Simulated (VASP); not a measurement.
# Settings for KI: band structure

KI, Fm-3m (no. 225), 2 atoms in the cell. SCAN; PAW potentials I, K_sv (PBE set). VASP 6.6.1.

Wanted: band energies at the path's corners within 0.006 eV; smallest gap over path and mesh within 0.003 eV.

What the run is for: bands; Route: KPOINTS_OPT.

Band energies at the path's corners: the two highest filled and two next bands alone, counted from the valence top.

POSCAR:
```
KI
1.0
    0.0000000000      3.5327750000      3.5327750000
    3.5327750000      0.0000000000      3.5327750000
    3.5327750000      3.5327750000      0.0000000000
I K
1 1
Direct
    0.5000000000      0.5000000000      0.5000000000
    0.0000000000      0.0000000000      0.0000000000
```

The series start from Plane-wave cutoff (eV): 300; k-point mesh: 5 × 5 × 5; Electronic threshold (eV): 1e-6; Precision mode (PREC): Accurate; Bands in all (NBANDS): 20; Aspherical gradient terms in the spheres (LASPH): yes. Each series keeps the choices made before it, and each single choice may use up half of a tolerance.

## Plane-wave cutoff (eV)

| Plane-wave cutoff (eV) | Band energies at the path's corners, largest deviation (eV) | Smallest gap over path and mesh (eV) |
|---|---|---|
| 210 | 0.0329 | 4.5672 |
| 260 | 0.0040 | 4.5511 |
| 300 | 0.0030 | 4.5515 |
| 340 | 0.0025 | 4.5525 |
| 420 | 0.0012 | 4.5495 |
| 520 (reference) | 0.0000 | 4.5503 |

Chosen: 420, the loosest value from which every tighter one stays within half of the tolerance.

## k-point mesh

| k-point mesh | Band energies at the path's corners, largest deviation (eV) | Smallest gap over path and mesh (eV) | Time (s) |
|---|---|---|---|
| 2 × 2 × 2 | 0.0559 | 4.5116 | 262 |
| 3 × 3 × 3 | 0.0054 | 4.5457 | 283 |
| 4 × 4 × 4 | 0.0006 | 4.5491 | 287 |
| 5 × 5 × 5 | 0.0001 | 4.5495 | 321 |
| 6 × 6 × 6 | 0.0002 | 4.5497 | 360 |
| 7 × 7 × 7 (reference) | 0.0000 | 4.5495 | 382 |

Chosen: 4 × 4 × 4.

## All choices together

| Input | Band energies at the path's corners, largest deviation (eV) | Smallest gap over path and mesh (eV) |
|---|---|---|
| the program's defaults (naive) | 0.0049 | 4.5428 |
| chosen settings | 0.0018 | 4.5491 |
| reference settings throughout | 0.0000 | 4.5503 |

The chosen settings stay within the tolerance of the reference run, but the reference itself isn't shown to be converged in: Electronic threshold (eV), Bands in all (NBANDS).

## The input

INCAR:
```
METAGGA = SCAN
ISMEAR = 0
SIGMA = 0.03
LWAVE = False
LCHARG = False
NBANDS = 20
PREC = Accurate
LASPH = True
LREAL = False
ALGO = Normal
EDIFF = 1E-6
NELM = 120
GGA_COMPAT = False
ENCUT = 420
EFERMI = MIDGAP
LMIXTAU = True
```

KPOINTS:
```
Automatic mesh
0
Gamma
  4 4 4
  0 0 0
```

KPOINTS_OPT:
```
path GXWKGLUWLK,UX
5
line-mode
reciprocal
 0.0000000000  0.0000000000  0.0000000000  G
 0.5000000000  0.0000000000  0.5000000000  X

 0.5000000000  0.0000000000  0.5000000000  X
 0.5000000000  0.2500000000  0.7500000000  W

 0.5000000000  0.2500000000  0.7500000000  W
 0.3750000000  0.3750000000  0.7500000000  K

 0.3750000000  0.3750000000  0.7500000000  K
 0.0000000000  0.0000000000  0.0000000000  G

 0.0000000000  0.0000000000  0.0000000000  G
 0.5000000000  0.5000000000  0.5000000000  L

 0.5000000000  0.5000000000  0.5000000000  L
 0.6250000000  0.2500000000  0.6250000000  U

 0.6250000000  0.2500000000  0.6250000000  U
 0.5000000000  0.2500000000  0.7500000000  W

 0.5000000000  0.2500000000  0.7500000000  W
 0.5000000000  0.5000000000  0.5000000000  L

 0.5000000000  0.5000000000  0.5000000000  L
 0.3750000000  0.3750000000  0.7500000000  K

 0.6250000000  0.2500000000  0.6250000000  U
 0.5000000000  0.0000000000  0.5000000000  X
```

Commands:
```
cat potpaw_PBE.64/I/POTCAR potpaw_PBE.64/K_sv/POTCAR > POTCAR
mpirun -np 1 vasp_std > vasp.out
```

Limits: SCAN gaps are mostly well below measured ones; spin-orbit coupling is off, though it shifts bands of the heavy elements by a tenth of an eV or more; 5 points a segment give these numbers, but are too few to draw the bands.

The chosen input took VASP 6.6.1 206 s on 1 core (Intel Xeon Platinum 8259CL @ 2.50GHz (Skylake/Cascade Lake)), a shared host.

## An input that fails: too few bands

VASP's message: The number of bands is not sufficient to hold all electrons. I am sorry, but this calculation does not make sense. If you want to calculate only selected states, you need to set either EFERMI or EREF. EREF specifies around which energy states are supposed to be calculated. I found NBANDS = 7, NELECT = ….

Changes against the starting input:
```
- NBANDS = 20
- NELM = 120
+ NBANDS = 7
+ NELM = 57
```
